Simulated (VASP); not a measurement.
# Settings for KTaO₃: equation of state

KTaO₃, Pm-3m (no. 221), 5 atoms in the cell. LDA; PAW potentials Ta_pv, K_sv, O (LDA set). VASP 6.6.1.

Wanted: equilibrium volume within 0.2 %; bulk modulus within 1 %.

What the run is for: equation of state.

The series start from Plane-wave cutoff (eV): 520; k-point mesh: 6 × 6 × 6; Volumes: 5 from 0.92 to 1.08; Precision mode (PREC): Accurate; Aspherical gradient terms in the spheres (LASPH): yes; Start of each volume: each volume from scratch. Each series keeps the choices made before it, and each single choice may use up half of a tolerance. Times cover all steps of a run.

## Plane-wave cutoff (eV)

| Plane-wave cutoff (eV) | Equilibrium volume (Å³/atom) | Bulk modulus (GPa) | Time (s) |
|---|---|---|---|
| 320 | 12.42 | 236.3 | 174 |
| 400 | 12.42 | 221.4 | 285 |
| 460 | 12.43 | 217.7 | 284 |
| 520 | 12.43 | 217.5 | 349 |
| 600 | 12.43 | 217.6 | 384 |
| 700 | 12.43 | 217.4 | 570 |
| 840 | 12.43 | 217.5 | 728 |
| 1000 (reference) | 12.43 | 217.5 | 895 |

Chosen: 460, the loosest value from which every tighter one stays within half of the tolerance.

## k-point mesh

| k-point mesh | Equilibrium volume (Å³/atom) | Bulk modulus (GPa) | Time (s) |
|---|---|---|---|
| 2 × 2 × 2 | 12.54 | 218.7 | 75 |
| 3 × 3 × 3 | 12.44 | 218.7 | 73 |
| 4 × 4 × 4 | 12.43 | 218.3 | 147 |
| 5 × 5 × 5 | 12.43 | 218.1 | 147 |
| 6 × 6 × 6 | 12.43 | 217.7 | 284 |
| 7 × 7 × 7 | 12.43 | 217.1 | 254 |
| 9 × 9 × 9 (reference) | 12.43 | 217.7 | 517 |

Chosen: 3 × 3 × 3.

## Volumes

| Volumes | Equilibrium volume (Å³/atom) | Bulk modulus (GPa) | Time (s) |
|---|---|---|---|
| 5 from 0.88 to 1.12 | 12.44 | 217.2 | 80 |
| 5 from 0.92 to 1.08 | 12.44 | 218.7 | 73 |
| 7 from 0.91 to 1.09 (reference) | 12.44 | 217.6 | 108 |

Chosen: 5 from 0.88 to 1.12.

## Precision mode (PREC)

| Precision mode (PREC) | Equilibrium volume (Å³/atom) | Bulk modulus (GPa) | Time (s) |
|---|---|---|---|
| SingleN | 12.43 | 219.8 | 51 |
| Normal | 12.44 | 217.9 | 53 |
| Accurate (reference) | 12.44 | 217.2 | 80 |

Chosen: Normal.

## Aspherical gradient terms in the spheres (LASPH)

| Aspherical gradient terms in the spheres (LASPH) | Equilibrium volume (Å³/atom) | Bulk modulus (GPa) | Time (s) |
|---|---|---|---|
| yes | 12.44 | 217.9 | 53 |
| no | 12.44 | 217.9 | 40 |

Chosen: yes; no other choice that stays within half of the tolerance saves 30 % of the time.

## Start of each volume

| Start of each volume | Equilibrium volume (Å³/atom) | Bulk modulus (GPa) | Time (s) |
|---|---|---|---|
| each volume from scratch | 12.44 | 217.9 | 53 |
| orbitals of the volume before (WAVECAR) | 12.44 | 217.9 | 42 |

Chosen: each volume from scratch.

## All choices together

| Input | Equilibrium volume (Å³/atom) | Bulk modulus (GPa) | Time (s) |
|---|---|---|---|
| the program's defaults (naive) | 12.44 | 217.7 | 62 |
| chosen settings | 12.44 | 217.9 | 53 |
| reference settings throughout | 12.43 | 217.4 | 2324 |

The tolerance is met.

## The input

INCAR:
```
SYSTEM = KTaO3
GGA = CA
ISMEAR = 0
SIGMA = 0.03
LWAVE = .FALSE.
LCHARG = .FALSE.
ISIF = 2
NSW = 0
PREC = Normal
LASPH = .TRUE.
LREAL = .FALSE.
ALGO = Normal
EDIFF = 1E-7
NELM = 120
GGA_COMPAT = .FALSE.
ENCUT = 460
EFERMI = MIDGAP
```

KPOINTS:
```
Automatic mesh
0
Gamma
  3 3 3
  0 0 0
```

POSCAR.step1:
```
KTaO3
1.0
    3.8219239632      0.0000000000      0.0000000000
    0.0000000000      3.8219239632      0.0000000000
    0.0000000000      0.0000000000      3.8219239632
Ta K O
1 1 3
Direct
    0.0000000000      0.0000000000      0.0000000000
    0.5000000000      0.5000000000      0.5000000000
    0.0000000000      0.0000000000      0.5000000000
    0.0000000000      0.5000000000      0.0000000000
    0.5000000000      0.0000000000      0.0000000000
```

POSCAR.step2:
```
KTaO3
1.0
    3.9068832774      0.0000000000      0.0000000000
    0.0000000000      3.9068832774      0.0000000000
    0.0000000000      0.0000000000      3.9068832774
Ta K O
1 1 3
Direct
    0.0000000000      0.0000000000      0.0000000000
    0.5000000000      0.5000000000      0.5000000000
    0.0000000000      0.0000000000      0.5000000000
    0.0000000000      0.5000000000      0.0000000000
    0.5000000000      0.0000000000      0.0000000000
```

POSCAR.step3:
```
KTaO3
1.0
    3.9883000000      0.0000000000      0.0000000000
    0.0000000000      3.9883000000      0.0000000000
    0.0000000000      0.0000000000      3.9883000000
Ta K O
1 1 3
Direct
    0.0000000000      0.0000000000      0.0000000000
    0.5000000000      0.5000000000      0.5000000000
    0.0000000000      0.0000000000      0.5000000000
    0.0000000000      0.5000000000      0.0000000000
    0.5000000000      0.0000000000      0.0000000000
```

POSCAR.step4:
```
KTaO3
1.0
    4.0665218197      0.0000000000      0.0000000000
    0.0000000000      4.0665218197      0.0000000000
    0.0000000000      0.0000000000      4.0665218197
Ta K O
1 1 3
Direct
    0.0000000000      0.0000000000      0.0000000000
    0.5000000000      0.5000000000      0.5000000000
    0.0000000000      0.0000000000      0.5000000000
    0.0000000000      0.5000000000      0.0000000000
    0.5000000000      0.0000000000      0.0000000000
```

POSCAR.step5:
```
KTaO3
1.0
    4.1418448453      0.0000000000      0.0000000000
    0.0000000000      4.1418448453      0.0000000000
    0.0000000000      0.0000000000      4.1418448453
Ta K O
1 1 3
Direct
    0.0000000000      0.0000000000      0.0000000000
    0.5000000000      0.5000000000      0.5000000000
    0.0000000000      0.0000000000      0.5000000000
    0.0000000000      0.5000000000      0.0000000000
    0.5000000000      0.0000000000      0.0000000000
```

Commands (each step's output is kept before the next begins):
```
cat potpaw_LDA.64/Ta_pv/POTCAR potpaw_LDA.64/K_sv/POTCAR potpaw_LDA.64/O/POTCAR > POTCAR
cp POSCAR.step1 POSCAR
mpirun -np 1 vasp_std > vasp.out
cp POSCAR.step2 POSCAR
mpirun -np 1 vasp_std > vasp.out
cp POSCAR.step3 POSCAR
mpirun -np 1 vasp_std > vasp.out
cp POSCAR.step4 POSCAR
mpirun -np 1 vasp_std > vasp.out
cp POSCAR.step5 POSCAR
mpirun -np 1 vasp_std > vasp.out
```

The naive input happens to agree within the tolerance here, in 62 s.

The chosen input took VASP 6.6.1 53 s on 1 core (AMD EPYC 7571), a shared host.

## An input that fails: cutoff far too low, on coarse grids (PREC = Low)

It runs to its end, but against the unchanged starting input it is off by 0.57 % in the equilibrium volume, 26 % in the bulk modulus.

Changes against the starting input:
```
(all steps)
- PREC = Accurate
- NELM = 120
- ENCUT = 520
+ PREC = Low
+ NELM = 93
+ ENCUT = 240
```
